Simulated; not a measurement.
# Computed properties of Hg2TeS (ordering on zincblende)

All numbers come from an electronic-structure code. These are computed values for a non-magnetic cell that may be hypothetical; none is a measurement.

Structure: an ordered 4-atom cell of Hg2TeS on the zincblende lattice (P-4m2), at its r2SCAN minimum. Space group P-4m2 (No. 115), tetragonal; conventional cell a = 4.433 Å, c = 6.228 Å, 30.60 Å³ an atom. S is surrounded by 4 Hg at 2.61 Å; Hg is surrounded by 2 S at 2.61 Å and 2 Te at 2.81 Å; Te is surrounded by 4 Hg at 2.81 Å.

```xyz
4
Lattice="4.4330 0.0000 0.0000 0.0000 4.4330 0.0000 0.0000 0.0000 6.2277" Properties=species:S:1:pos:R:3 pbc="T T T"
S     0.0000    0.0000    0.0000
Hg    0.0000    2.2165    4.8421
Te    2.2165    2.2165    3.1139
Hg    2.2165    0.0000    1.3857
```

On this one geometry the levels give:

| level | k mesh | gap (eV) | kind | edges | least direct gap (eV) | rough cost |
| --- | --- | --- | --- | --- | --- | --- |
| PBE | 6×6×4 | none (overlap 0.01) | – | – | – | 30 core-seconds |
| PBE+SOC | 6×6×4 | 0.09 | direct | Γ–Z (0.10) | 0.09 | 100 core-seconds |
| r2SCAN | 6×6×4 | none (overlap 0.01) | – | – | – | 40 core-seconds |

All runs use a smearing of 0.02 eV.
Wave cutoffs: 420 eV, 500 eV (r2SCAN).
Points off the special ones are mesh points or PBE's searched band edges, reused at the other levels.
Costs come from shared machines and give only the order; PBE's includes the band path.

r2SCAN gives no gap: the lowest nominally empty band dips 0.01 eV below the top of the last filled one (its bottom at Γ–Z (0.10 of the way from Γ), the top at Γ), so the cell is a metal or semimetal at this level. With PBE+SOC the gap is 0.09 eV and direct, at Γ–Z (0.10 of the way from Γ). With so small a gap spin-orbit coupling can invert the bands, which the size of the gap doesn't show: the edges may have crossed and parted again.

The levels disagree on the kind of gap: direct with PBE+SOC; no gap with PBE, r2SCAN.

Only the levels marked +SOC include spin-orbit coupling.
